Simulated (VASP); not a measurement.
**BaZrO3: work function with PBE**

Slab: BaZrO3, a slab with vacuum.

```
CELL_PARAMETERS angstrom
4.23457 0.00000 0.00000
0.00000 4.23457 0.00000
0.00000 0.00000 20.35186
ATOMIC_POSITIONS crystal
Ba 0.00000 0.00000 0.35254
Ba 0.00000 0.00000 0.55954
O 0.50000 0.50000 0.34460
O 0.00000 0.50000 0.44641
O 0.50000 0.00000 0.44641
O 0.50000 0.50000 0.55307
O 0.00000 0.50000 0.65321
O 0.50000 0.00000 0.65321
Zr 0.50000 0.50000 0.44444
Zr 0.50000 0.50000 0.65061
```

The cell was built by a generator and needn't be a form met in nature.

```yaml
Program: VASP 6.6.1
Task: work function
Functional: PBE
Potentials_or_basis: VASP PAW PBE potentials, release 64 (Ba_sv, O, Zr_sv)
Cutoff: 700 eV
k_mesh: 6 × 6 × 1
Occupations: gaussian, width 0.03 eV
Spin: no spin polarisation
Dipole_correction: yes
Further_INCAR_settings: ALGO = Normal; EDIFF = 1e-06
```

* Largest force: 0.009 eV/Å
* Band gap on the k mesh: 2.24 eV, indirect (least direct gap 2.77 eV)
* Ionisation potential of the upper face: 4.86 eV

Forces on the atoms (eV/Å):
```
Ba   0.000  0.000 -0.003
Ba   0.000  0.000  0.003
O    0.000  0.000  0.006
O    0.000  0.000 -0.001
O    0.000  0.000 -0.001
O    0.000  0.000  0.000
O    0.000  0.000 -0.004
O    0.000  0.000 -0.004
Zr   0.000  0.000  0.009
Zr   0.000  0.000 -0.004
```

Levels at points of the mesh, in eV from the valence-band top:
| k point | band 37 | band 38 | band 39 | band 40 | band 41 | band 42 | band 43 | band 44 |
| --- | --- | --- | --- | --- | --- | --- | --- | --- |
| (0.00, 0.00, 0.00) | -1.09 | -1.09 | -0.53 | -0.53 | 2.24 | 2.51 | 3.00 | 3.05 |
| (0.50, 0.00, 0.00) | -1.21 | -1.04 | -0.98 | -0.78 | 3.37 | 3.68 | 3.99 | 4.37 |
| (0.50, 0.50, 0.00) | -0.90 | -0.83 | -0.83 | 0.00 | 4.27 | 4.27 | 4.88 | 4.91 |

Run time: 5.8 min on 4 MPI ranks on Intel(R) Xeon(R) Platinum 8175M CPU @ 2.50GHz (Skylake/Cascade Lake), on a shared host, peak memory 0.73 GiB a rank.

Caveat: spin-orbit coupling is left out, which moves the levels of the heavy elements. A hybrid or GW would open this gap; PBE tends to underestimate it.
